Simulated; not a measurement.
# CsCl: levels with and without spin–orbit coupling

```
Cs Cl
1.0
     0.00000    3.53692    3.53692
     3.53692    0.00000    3.53692
     3.53692    3.53692    0.00000
Cs Cl
1 1
Cartesian
  0.0000 0.0000 0.0000
  3.5369 3.5369 3.5369
```

Atom numbers follow the list: Cs1, Cl2.

The cell was built from the rocksalt type and relaxed in the same program, and has space group Fm-3m; it needn't be a known or the stable phase.

Levels of theory: DFT, PBE, all-electron LAPW, scalar-relativistic; DFT, PBE, all-electron LAPW, Dirac equation with spin-orbit coupling.

The runs use a Γ-centred 12×12×12 k mesh, Fermi–Dirac smearing of 0.05 eV, basis error target 0.5 meV/atom, no spin polarisation.

Levels between -4 and 3 eV, each run counted from its own valence-band top. Scalar levels are listed once for both spins; with the coupling every spinor state is counted. Levels near the edges of the range can cross them.

Question: At Γ (0.000, 0.000, 0.000) the scalar-relativistic levels are -0.01 (×3). What are they with spin–orbit coupling?

Answer: -0.19 (×2), -0.03 (×4).

Question: At W (0.500, 0.250, 0.750) the scalar-relativistic levels are -0.36, -0.03 (×2). What are they with spin–orbit coupling?

Answer: -0.44 (×2), -0.11 (×2), -0.08 (×2).

Question: Without the coupling the gap is 4.84 eV. And with it?

Answer: 4.77 eV, indirect from X (0.5, 0, 0.5) to Γ (the direct gap is only 0.03 eV larger).

Timing: of two timed runs behind this (inputs of 2 atoms), the shorter took 36 s of wall time and the longer 2.2 min, on one thread (processor not recorded). The program was a development build.
